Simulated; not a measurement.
The cell below belongs to a search over invented structures; it isn't taken from experiment.

Input and command of a plane-wave DFT calculation:

```yaml
crystal:
  lattice:
    - [6.8452421689, 0.0, 0.0]
    - [0.0, 6.8452421689, 0.0]
    - [0.0, 0.0, 3.5230389179]
  atoms:
    - { symbol: Hf, position: [0.0, 0.0, 0.0] }
    - { symbol: Hf, position: [0.5, 0.5, 0.0] }
    - { symbol: Hf, position: [0.8258510712, 0.3258510712, 0.5] }
    - { symbol: Hf, position: [0.6741489288, 0.8258510712, 0.5] }
    - { symbol: Hf, position: [0.3258510712, 0.1741489288, 0.5] }
    - { symbol: Hf, position: [0.1741489288, 0.6741489288, 0.5] }
    - { symbol: Si, position: [0.6234115231, 0.1234115231, 0.0] }
    - { symbol: Si, position: [0.8765884769, 0.6234115231, 0.0] }
    - { symbol: Si, position: [0.1234115231, 0.3765884769, 0.0] }
    - { symbol: Si, position: [0.3765884769, 0.8765884769, 0.0] }
basis:
  ecutwfc: 420
kpoints:
  mp_grid: { grid: [6, 6, 8] }
hamiltonian:
  xc: pbe
scf:
  occupations: { method: gaussian, width: 0.1 }
output:
  forces: true
  stress: true
  eigenvalues: true
relax:
  adjacent_minimum: "off"
  f_tol: 0.01
  max_steps: 30
  cell: { stress_tol: 0.1, fix: [volume] }
```

```bash
dft run input.yaml --threads 1 --pin off --max-ram 2560MiB --backend cpu --events-out ev --progress --plain --runs-dir out
```

Processor: Arm Neoverse V1, 1 thread, on a host shared with other jobs.

**Question.** How long does it run, and how much memory does it take?

**Answer.** About 4.8 min, peak memory 0.86 GiB. It solves 104 bands at 50 k points (after reduction by symmetry) with about 3199 plane waves, in 27 SCF iterations over 4 ionic steps.
